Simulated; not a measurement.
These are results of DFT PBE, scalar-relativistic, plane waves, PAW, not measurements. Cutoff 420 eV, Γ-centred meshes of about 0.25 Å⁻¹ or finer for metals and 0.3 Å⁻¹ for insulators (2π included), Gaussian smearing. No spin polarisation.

All energies are static (0 K, no zero-point motion).

Compare these two cells of Zn2B3, each relaxed at this level.

1.

```cif
data_structure
_symmetry_space_group_name_H-M 'R-3m:H'
_symmetry_Int_Tables_number 166
_cell_length_a 3.4353
_cell_length_b 3.4353
_cell_length_c 16.1318
_cell_angle_alpha 90.000
_cell_angle_beta 90.000
_cell_angle_gamma 120.000
_cell_volume 164.87
loop_
_atom_site_label
_atom_site_type_symbol
_atom_site_symmetry_multiplicity
_atom_site_Wyckoff_symbol
_atom_site_fract_x
_atom_site_fract_y
_atom_site_fract_z
_atom_site_occupancy
Zn1 Zn 6 c 0.66667 0.33333 0.72245 1
B1 B 9 d 0.16667 0.33333 0.83333 1
```

2.

```cif
data_structure
_symmetry_space_group_name_H-M 'Pmmn:1'
_symmetry_Int_Tables_number 59
_cell_length_a 4.7868
_cell_length_b 6.7513
_cell_length_c 3.5708
_cell_angle_alpha 90.000
_cell_angle_beta 90.000
_cell_angle_gamma 90.000
_cell_volume 115.40
loop_
_atom_site_label
_atom_site_type_symbol
_atom_site_symmetry_multiplicity
_atom_site_Wyckoff_symbol
_atom_site_fract_x
_atom_site_fract_y
_atom_site_fract_z
_atom_site_occupancy
Zn1 Zn 4 e 0.00000 0.19884 0.33612 1
B1 B 4 f 0.83142 0.00000 0.82535 1
B2 B 2 b 0.50000 0.00000 0.84815 1
```

Problem. Which form is favoured at zero pressure, and by what margin per atom?

Solution. Cell 1 is lower, by 37 meV/atom. Cell 1 has space group R-3m (No. 166), 11.0 Å³/atom and no gap on its mesh; cell 2 has space group Pmmn (No. 59), 11.5 Å³/atom and no gap. Counting B atoms around Zn (those within 1.25 times the shortest such distance or 1.15 times the sum of covalent radii; a plus sign parts nearer from farther groups; the shortest distance is added where it is long for a bond), cell 1 has Zn 6 from 2.5 Å and cell 2 has Zn 1+4+2. Cell 1 holds B–B nets (shortest 1.72 Å); cell 2 holds B–B chains (shortest 1.59 Å). The denser one is the lower, and pressure would at first widen the difference. Even the lower one lies +0.40 eV/atom against the reference forms of the elements (uncorrected), so neither is stable at this level. In cell 1, Zn has 6 B at 2.48 Å and 3 Zn at 2.68 Å; B is surrounded by 4 B at 1.72 Å and 4 Zn at 2.48 Å. In cell 2, around Zn lie 1 B at 2.14 Å, 4 B at 2.35–2.40 Å, 2 B at 2.64 Å and 3 Zn at 2.68–2.75 Å; B on a site of symmetry m has 2 B at 1.59–1.61 Å, 4 Zn at 2.35–2.40 Å and 2 Zn at 2.64 Å; B on a site of symmetry mm2 has 2 B at 1.59 Å and 2 Zn at 2.14 Å. Both come from trial cells of a structure search, whose lowest cell (C2/m, 10.8 Å³/atom) lies 131 meV/atom below the lower of the two.

Cells relaxed within their symmetry can be saddle points. Some types were kept out of the candidates beforehand, so the set may lack a known form.

Run times: 3 of the runs behind this (PBE cell relaxation; inputs of 5 to 10 atoms) took 50 s to 9 min of wall time each, on one thread of Arm Neoverse V1. Launch command: `dft run input.yaml --threads 1 --pin off --max-ram 2560MiB --backend cpu --events-out ev --progress --plain --runs-dir out`. The hosts were shared, so the times are rough. The program was a development build.
